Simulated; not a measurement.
Level of theory: DFT PBE, scalar-relativistic, plane waves, PAW. All cells share a 420 eV cutoff and Γ-centred k meshes spaced at most about 0.3 Å⁻¹ (about 0.25 or finer for metals, 2π included). No spin polarisation in the final relaxations.

Temperature and zero-point effects are left out. All come from trial cells, and lower structures may exist.

**Question.** Which of these relaxed structures of NaZrS2 is the lowest in energy?
A.

```
CELL_PARAMETERS angstrom
4.87933 0.00000 0.00000
0.00000 4.87933 0.00000
0.00000 0.00000 3.22678
ATOMIC_POSITIONS crystal
Na 0.00000 0.00000 0.00000
Zr 0.50000 0.50000 0.50000
S 0.50000 0.00000 0.00000
S 0.00000 0.50000 0.00000
```

B.

```
CELL_PARAMETERS angstrom
4.99237 0.00000 0.00000
0.00000 4.99237 0.00000
0.00000 0.00000 3.69987
ATOMIC_POSITIONS crystal
Na 0.50000 0.50000 0.50000
Zr 0.00000 0.00000 0.00000
S 0.50000 0.00000 0.00000
S 0.00000 0.50000 0.00000
```

**Answer.** B. It has space group P4/mmm (No. 123); the next, A, with space group P4/mmm (No. 123), lies 288 meV/atom higher. Counting S atoms around Na and Zr (those within 1.25 times the shortest such distance or 1.15 times the sum of covalent radii, 1.27 where that leaves under three), the lowest has Na 8, Zr 4 and the next has Na 4, Zr 8.

In P4/mmm at 23.1 Å³/atom, P4/mmm at 19.2 Å³/atom an odd number of electrons in the primitive cell allows no gap without spin; a larger cell or a magnetic state could open one. Cells relaxed within their symmetry can be saddle points. Some structure types and database cells were kept out of the candidates from the start, so a known form may be missing.

Of two of the runs behind this (PBE cell relaxation; inputs of 4 atoms), the shorter took 21 s of wall time and the longer 39 s, on one thread of Intel Xeon 6975P-C (Granite Rapids). Launch command: `dft run input.yaml --threads 1 --pin off --max-ram 2560MiB --backend cpu --events-out ev --progress --plain --runs-dir out`. The hosts were shared with other jobs. The program was a development build.
